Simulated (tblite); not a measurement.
**HfSeS at GFN1-xTB (tblite): moving one setting at a time**

Which settings matter? One reference run, then one change at a time; some changes are unwise on purpose.

Computed with tblite 0.8.0 (GFN1-xTB (tblite), atoms fixed, no spin polarisation, unless a step's input says otherwise).

**1. Starting point**

The structure is trigonal, space group P3m1 (No. 156). The conventional cell has a = 3.710 Å, b = 3.710 Å, c = 30.619 Å, α = 90.00°, β = 90.00°, γ = 120.00°. Around Hf (site symmetry 3m) lie 3 S at 2.55 Å and 3 Se at 2.67 Å. S (site symmetry 3m) has 3 Hf at 2.55 Å as nearest neighbours. Se (site symmetry 3m) is surrounded by 3 Hf at 2.67 Å.

Structure file:

```
Hf S Se
1.0
     3.71028    0.00000    0.00000
    -1.85514    3.21320    0.00000
     0.00000    0.00000   30.61883
Hf S Se
1 1 1
Direct
  0.00000 0.00000 0.29636
  0.33333 0.66667 0.34140
  0.66667 0.33333 0.24405
```

The cell holds a single layer (1T monolayer (Janus)) with vacuum along c; the form is built, and need not be the compound's stable one.

**2. The reference run**

Contents of run.py:

```python
import json
from ase import Atoms
from ase.build import make_supercell
from ase.units import Bohr, GPa, Hartree
from tblite.interface import Calculator

atoms = Atoms(['Hf', 'S', 'Se'],
              cell=[[3.71028077, 0.0, 0.0], [-1.85514039, 3.2131974, 0.0], [0.0, 0.0, 30.61882559]],
              scaled_positions=[[0.0, 0.0, 0.296360921], [0.333333333, 0.666666667, 0.341397861], [0.666666667, 0.333333333, 0.244051656]],
              pbc=True)
cluster = make_supercell(atoms, [[3, 0, 0], [0, 3, 0], [0, 0, 1]])
calc = Calculator('GFN1-xTB', cluster.numbers, cluster.positions / Bohr, lattice=cluster.cell[:] / Bohr, periodic=cluster.pbc)
calc.set('temperature', 0.02 / Hartree)
calc.set('max-iter', 150)
res = calc.singlepoint()
levels = res.get('orbital-energies') * Hartree
nv = round(res.get('orbital-occupations').sum() / 2)
cells = len(cluster) // len(atoms)
out = {'energy_per_cell': res.get('energy') * Hartree / cells, 'homo': levels[nv - 1], 'lumo': levels[nv],
       'stress': (-res.get('virial') * Hartree / cluster.get_volume() / GPa).tolist(), 'charges': res.get('charges')[:len(atoms)].tolist(), 'electrons': 2 * nv / cells}
json.dump(out, open('results.json', 'w'))
for key, value in out.items():
    print(key, value)
```

On the command line:

```bash
python run.py
```

Output:

```text
------------------------------------------------------------
  cycle        total energy    energy error   density error
------------------------------------------------------------
      1     -68.59332182246  -6.8641662E+01   1.1388663E+00
      2     -67.36555261440   1.2277692E+00   9.5173062E-01
      3     -72.24476285404  -4.8792102E+00   6.3525701E-01
      4     -74.72048676353  -2.4757239E+00   2.4481681E-01
      5     -74.80660817076  -8.6121407E-02   9.2841632E-02
      6     -74.77065095675   3.5957214E-02   1.3177683E-01
      7     -74.91710274790  -1.4645179E-01   5.5984395E-02
      8     -74.93447370053  -1.7370953E-02   2.2353231E-02
      9     -74.93722518779  -2.7514873E-03   4.3620838E-03
     10     -74.93737369174  -1.4850395E-04   1.9673932E-03
     11     -74.93741345650  -3.9764758E-05   1.2113851E-03
     12     -74.93743719137  -2.3734871E-05   1.2779731E-04
     13     -74.93743738436  -1.9299083E-07   8.3704723E-06
------------------------------------------------------------

 total:                                   0.432 sec
energy_per_cell -226.572392926969
homo -10.28906642887902
lumo -9.356128756664631
stress [[0.8780483235944202, -6.567644313788431e-06, 6.896091412851874e-08], [-6.567644313891455e-06, 0.8780407304899284, -8.494136126807139e-09], [6.896091416806058e-08, -8.494136107629946e-09, -0.7324908048622503]]
charges [0.9502543160109449, -0.5322573387409341, -0.4180043563100418]
electrons 16.0
```

It took 1.1 s on 1 thread of Arm Neoverse V1, shared host; peak memory 0.1 GiB.

Gap 0.93 eV. The 27 atoms of the cluster fold only a few k-points onto the zone centre, so gap and energy may not be converged in the cluster's size.

**3. Change: mixer-damping = 0.1**

Changes to run.py since step 2:

```diff
@@ -14,2 +14,3 @@
 calc.set('max-iter', 150)
+calc.set('mixer-damping', 0.1)
 res = calc.singlepoint()
```

On the command line:

```bash
python run.py
```

Output:

```text
------------------------------------------------------------
  cycle        total energy    energy error   density error
------------------------------------------------------------
      1     -68.59332182246  -6.8641662E+01   1.1388663E+00
      2     -70.66412171072  -2.0707999E+00   9.6464694E-01
      3     -72.40880559991  -1.7446839E+00   3.1976881E+00
      4     -68.18739404670   4.2214116E+00   2.9941211E+00
      5     -74.53731561800  -6.3499216E+00   3.3720568E+00
      6     -67.11713564653   7.4201800E+00   2.8021296E+00
      7     -100.0996283976  -3.2982493E+01   3.9640568E+00
      8     -58.09683087175   4.2002798E+01   1.9928449E+00
      9     -72.79078006576  -1.4693949E+01   5.6852181E-01
     10     -73.27891239573  -4.8813233E-01   4.7514158E-01
     11     -73.53778326624  -2.5887087E-01   4.5130994E-01
     12     -74.62361842592  -1.0858352E+00   2.4573646E-01
     13     -74.58781945182   3.5798974E-02   2.5409604E-01
     14     -74.74615670119  -1.5833725E-01   1.9449079E-01
     15     -74.73063407734   1.5522624E-02   1.9575734E-01
     16     -74.86491817150  -1.3428409E-01   1.1809732E-01
     17     -74.89034293883  -2.5424767E-02   9.3234931E-02
     18     -74.89925440844  -8.9114696E-03   8.3726606E-02
     19     -74.91984041899  -2.0586011E-02   5.6393968E-02
     20     -74.93434066146  -1.4500242E-02   2.3325224E-02
     21     -74.93692949275  -2.5888313E-03   9.2215441E-03
     22     -74.93728427837  -3.5478562E-04   4.9890694E-03
     23     -74.93739288061  -1.0860224E-04   2.7120904E-03
     24     -74.93742235884  -2.9478232E-05   1.5732139E-03
     25     -74.93743533895  -1.2980110E-05   6.0345188E-04
     26     -74.93743690975  -1.5708014E-06   3.3415076E-04
     27     -74.93743736004  -4.5029302E-07   6.8039429E-05
     28     -74.93743725314   1.0690772E-07   1.5822190E-04
     29     -74.93743738349  -1.3035753E-07   1.1725730E-05
------------------------------------------------------------

 total:                                   0.595 sec
energy_per_cell -226.57239292434392
homo -10.289053757050945
lumo -9.356105303034171
stress [[0.8780593541114846, -6.5683177807316586e-06, 6.896089437425863e-08], [-6.568317780761018e-06, 0.8780517602644943, -8.502627901788089e-09], [6.896089438157164e-08, -8.502627944766443e-09, -0.7325213944547188]]
charges [0.9502808557603528, -0.5322826411644199, -0.4179995381507071]
electrons 16.0
```

It took 1.3 s on 1 thread of Arm Neoverse V1, shared host; peak memory 0.1 GiB.

Against the reference run the gap moves by 0.00 eV and the energy by 0.0 meV/atom.

**4. Change: temperature = 0.1**

Changes to run.py since step 3:

```diff
@@ -12,5 +12,4 @@
 calc = Calculator('GFN1-xTB', cluster.numbers, cluster.positions / Bohr, lattice=cluster.cell[:] / Bohr, periodic=cluster.pbc)
-calc.set('temperature', 0.02 / Hartree)
+calc.set('temperature', 0.1 / Hartree)
 calc.set('max-iter', 150)
-calc.set('mixer-damping', 0.1)
 res = calc.singlepoint()
```

On the command line:

```bash
python run.py
```

Output:

```text
------------------------------------------------------------
  cycle        total energy    energy error   density error
------------------------------------------------------------
      1     -68.59332182258  -6.8641662E+01   1.1388663E+00
      2     -66.48316436633   2.1101575E+00   1.0080074E+00
      3     -72.13552085634  -5.6523565E+00   6.4729193E-01
      4     -74.68857168223  -2.5530508E+00   2.6808029E-01
      5     -74.81547051803  -1.2689884E-01   9.0255754E-02
      6     -74.75456895308   6.0901565E-02   1.3557223E-01
      7     -74.91281179052  -1.5824284E-01   6.1864692E-02
      8     -74.93447722306  -2.1665433E-02   2.4269169E-02
      9     -74.93777107703  -3.2938540E-03   4.2639980E-03
     10     -74.93792791788  -1.5684085E-04   2.1658008E-03
     11     -74.93796778770  -3.9869820E-05   1.5523915E-03
     12     -74.93800215669  -3.4368996E-05   1.9383285E-04
     13     -74.93800253940  -3.8271139E-07   1.3334053E-05
------------------------------------------------------------

 total:                                   0.433 sec
energy_per_cell -226.57410166607912
homo -10.290191375993048
lumo -9.347304179487264
stress [[0.8704174333909348, -6.52391556129354e-06, 6.847183940178136e-08], [-6.523915561268801e-06, 0.8704098916391838, -8.599513601456731e-09], [6.847183945974196e-08, -8.599513591486955e-09, -0.7270150134194855]]
charges [0.9489506668457228, -0.5318442019021411, -0.4171060433307622]
electrons 16.0
```

It took 1.1 s on 1 thread of Arm Neoverse V1, shared host; peak memory 0.1 GiB.

Against the reference run the gap moves by +0.01 eV and the energy by -0.6 meV/atom.

**5. Change: temperature = 0.3**

Changes to run.py since step 4:

```diff
@@ -12,3 +12,3 @@
 calc = Calculator('GFN1-xTB', cluster.numbers, cluster.positions / Bohr, lattice=cluster.cell[:] / Bohr, periodic=cluster.pbc)
-calc.set('temperature', 0.1 / Hartree)
+calc.set('temperature', 0.3 / Hartree)
 calc.set('max-iter', 150)
```

On the command line:

```bash
python run.py
```

Output:

```text
------------------------------------------------------------
  cycle        total energy    energy error   density error
------------------------------------------------------------
      1     -68.59646386645  -6.8644804E+01   1.1387285E+00
      2     -64.79615105222   3.8003128E+00   1.1220963E+00
      3     -71.99813332294  -7.2019823E+00   6.5936991E-01
      4     -74.65480509845  -2.6566718E+00   2.9200637E-01
      5     -74.76455079864  -1.0974570E-01   1.1708931E-01
      6     -74.70204355281   6.2507246E-02   1.5375486E-01
      7     -74.94356469282  -2.4152114E-01   8.4032196E-02
      8     -74.97453528454  -3.0970592E-02   4.7926695E-02
      9     -74.98768532670  -1.3150042E-02   8.2568044E-03
     10     -74.98820236063  -5.1703393E-04   3.6498115E-03
     11     -74.98828725508  -8.4894455E-05   2.9382734E-03
     12     -74.98841567058  -1.2841550E-04   7.2568325E-04
     13     -74.98841961691  -3.9463308E-06   4.3098728E-04
     14     -74.98842143202  -1.8151108E-06   5.2253429E-05
     15     -74.98842144585  -1.3826323E-08   1.1760218E-05
------------------------------------------------------------

 total:                                   0.460 sec
energy_per_cell -226.72654259121703
homo -10.309951253246448
lumo -9.136913443358297
stress [[0.8433106261365709, -5.510629808885474e-06, 5.8554049496466626e-08], [-5.5106298089010245e-06, 0.8433042691990074, -1.049076317153398e-08], [5.8554049480819856e-08, -1.049076310168812e-08, -0.6004829722119712]]
charges [0.9173901177856911, -0.5206625068031359, -0.3967282403346643]
electrons 16.0
```

Wall time 1.1 s (1 thread of Arm Neoverse V1, shared host); peak memory 0.1 GiB.

Against the reference run the gap moves by +0.24 eV and the energy by -51.4 meV/atom. At a high electronic temperature the free energy holds a large −TS term.

**6. Change: max-iter = 2**

Changes to run.py since step 5:

```diff
@@ -12,4 +12,4 @@
 calc = Calculator('GFN1-xTB', cluster.numbers, cluster.positions / Bohr, lattice=cluster.cell[:] / Bohr, periodic=cluster.pbc)
-calc.set('temperature', 0.3 / Hartree)
-calc.set('max-iter', 150)
+calc.set('temperature', 0.02 / Hartree)
+calc.set('max-iter', 2)
 res = calc.singlepoint()
```

On the command line:

```bash
python run.py
```

Output:

```text
[... start of the log left out ...]
------------------------------------------------------------
  cycle        total energy    energy error   density error
------------------------------------------------------------
      1     -68.59332182246  -6.8641662E+01   1.1388663E+00
      2     -67.36555261440   1.2277692E+00   9.5173062E-01
------------------------------------------------------------

 total:                                   0.327 sec
tblite.exceptions.TBLiteRuntimeError: SCF not converged in 2 cycles
```

Wall time 1.1 s (1 thread of Arm Neoverse V1, shared host); peak memory 0.1 GiB.

The run did not converge.

**7. Change: cluster = 1x1x1**

Changes to run.py since step 6:

```diff
@@ -10,6 +10,6 @@
               pbc=True)
-cluster = make_supercell(atoms, [[3, 0, 0], [0, 3, 0], [0, 0, 1]])
+cluster = make_supercell(atoms, [[1, 0, 0], [0, 1, 0], [0, 0, 1]])
 calc = Calculator('GFN1-xTB', cluster.numbers, cluster.positions / Bohr, lattice=cluster.cell[:] / Bohr, periodic=cluster.pbc)
 calc.set('temperature', 0.02 / Hartree)
-calc.set('max-iter', 2)
+calc.set('max-iter', 150)
 res = calc.singlepoint()
```

On the command line:

```bash
python run.py
```

Output:

```text
------------------------------------------------------------
  cycle        total energy    energy error   density error
------------------------------------------------------------
      1     -7.152484162019  -7.1578553E+00   1.1318533E+00
      2     -6.386342819794   7.6614134E-01   2.7406088E+00
      3     -7.548461782609  -1.1621190E+00   7.9414300E-01
      4     -7.920693330538  -3.7223155E-01   4.4615930E-01
      5     -7.940680536467  -1.9987206E-02   3.5679020E-01
      6     -7.983666520811  -4.2985984E-02   2.6187919E-01
      7     -8.016311959379  -3.2645439E-02   1.4033007E-01
      8     -8.028953258792  -1.2641299E-02   3.6733714E-02
      9     -8.029365877921  -4.1261913E-04   2.0211216E-02
     10     -8.029623317088  -2.5743917E-04   1.5702542E-02
     11     -8.029798187852  -1.7487076E-04   1.6469966E-03
     12     -8.029799647371  -1.4595191E-06   4.4824290E-04
     13     -8.029799746672  -9.9301241E-08   2.8196178E-04
     14     -8.029799801199  -5.4526662E-08   3.0915745E-06
------------------------------------------------------------

 total:                                   0.039 sec
energy_per_cell -218.50198208880352
homo -10.385923680191732
lumo -9.483652425186397
stress [[4.999249745467394, -2.4668306601884518e-05, 7.514437058187575e-07], [-2.466830660155046e-05, 4.999221216751365, -7.62935053003009e-08], [7.514437060694146e-07, -7.629350501182527e-08, 1.4161132672805714]]
charges [0.994315020132766, -0.5567814343926936, -0.43753358574008816]
electrons 16.0
```

Wall time 0.79 s (1 thread of Arm Neoverse V1, shared host); peak memory 0.095 GiB.

Against the reference run the gap moves by -0.03 eV and the energy by +2690.1 meV/atom. One cell at the zone centre alone can't describe the crystal.

**8. Change: cluster = 4x4x1**

Changes to run.py since step 7:

```diff
@@ -10,3 +10,3 @@
               pbc=True)
-cluster = make_supercell(atoms, [[1, 0, 0], [0, 1, 0], [0, 0, 1]])
+cluster = make_supercell(atoms, [[4, 0, 0], [0, 4, 0], [0, 0, 1]])
 calc = Calculator('GFN1-xTB', cluster.numbers, cluster.positions / Bohr, lattice=cluster.cell[:] / Bohr, periodic=cluster.pbc)
```

On the command line:

```bash
python run.py
```

Output:

```text
------------------------------------------------------------
  cycle        total energy    energy error   density error
------------------------------------------------------------
      1     -122.0745404872  -1.2216048E+02   1.1394060E+00
      2     -120.9622824076   1.1122581E+00   9.1299876E-01
      3     -128.6361710461  -7.6738886E+00   6.2904098E-01
      4     -132.9246092180  -4.2884382E+00   2.2385567E-01
      5     -133.0320971024  -1.0748788E-01   9.6398006E-02
      6     -133.0070031775   2.5093925E-02   1.3032954E-01
      7     -133.2484821343  -2.4147896E-01   5.2326980E-02
      8     -133.2753820980  -2.6899964E-02   2.0138584E-02
      9     -133.2792515903  -3.8694923E-03   4.5916001E-03
     10     -133.2794705467  -2.1895639E-04   2.6091218E-03
     11     -133.2795959832  -1.2543646E-04   1.0083393E-03
     12     -133.2796255080  -2.9524885E-05   6.2996336E-05
     13     -133.2796256061  -9.8104209E-08   1.1302730E-05
------------------------------------------------------------

 total:                                   1.144 sec
energy_per_cell -226.6702088470049
homo -10.290127370429628
lumo -9.368444606704204
stress [[0.9028836067900193, -7.601648475863475e-06, 9.502469911643509e-08], [-7.601648475840728e-06, 0.9028747906261361, -5.514758524743601e-09], [9.50246991294925e-08, -5.514758469181106e-09, -0.7686070586249231]]
charges [0.9474360576209586, -0.5311113159266283, -0.41631771208868623]
electrons 16.0
```

Run time: 1.9 s. Hardware: 1 thread of Arm Neoverse V1, shared host; peak memory 0.12 GiB.

Against the reference run the gap moves by -0.01 eV and the energy by -32.6 meV/atom. Another cluster folds other k-points onto the zone centre, and changes which images the real-space sums reach.

**9. What moved**

| change | ends | gap (eV) | energy (meV/atom) | pressure (GPa) | time |
| --- | --- | --- | --- | --- | --- |
| none | converged | 0.93 | 0 | – | 1.1 s |
| mixer-damping = 0.1 | converged | 0.00 | 0.0 | – | 1.3 s |
| temperature = 0.1 | converged | +0.01 | -0.6 | – | 1.1 s |
| temperature = 0.3 | converged | +0.24 | -51.4 | – | 1.1 s |
| max-iter = 2 | not converged | – | – | – | 1.1 s |
| cluster = 1x1x1 | converged | -0.03 | +2690.1 | – | 0.79 s |
| cluster = 4x4x1 | converged | -0.01 | -32.6 | – | 1.9 s |

The first row holds values, the others changes from it. Keys are the program's: temperature in eV (tblite) or K (CP2K), cutoffs in Ry, CUTOFP in Å. Among the numerical settings, cluster = 1x1x1 moves the energy most (+2690.1 meV/atom). 1 of the 6 changes gave no result. The changed runs test settings; they are no properties of the crystal.
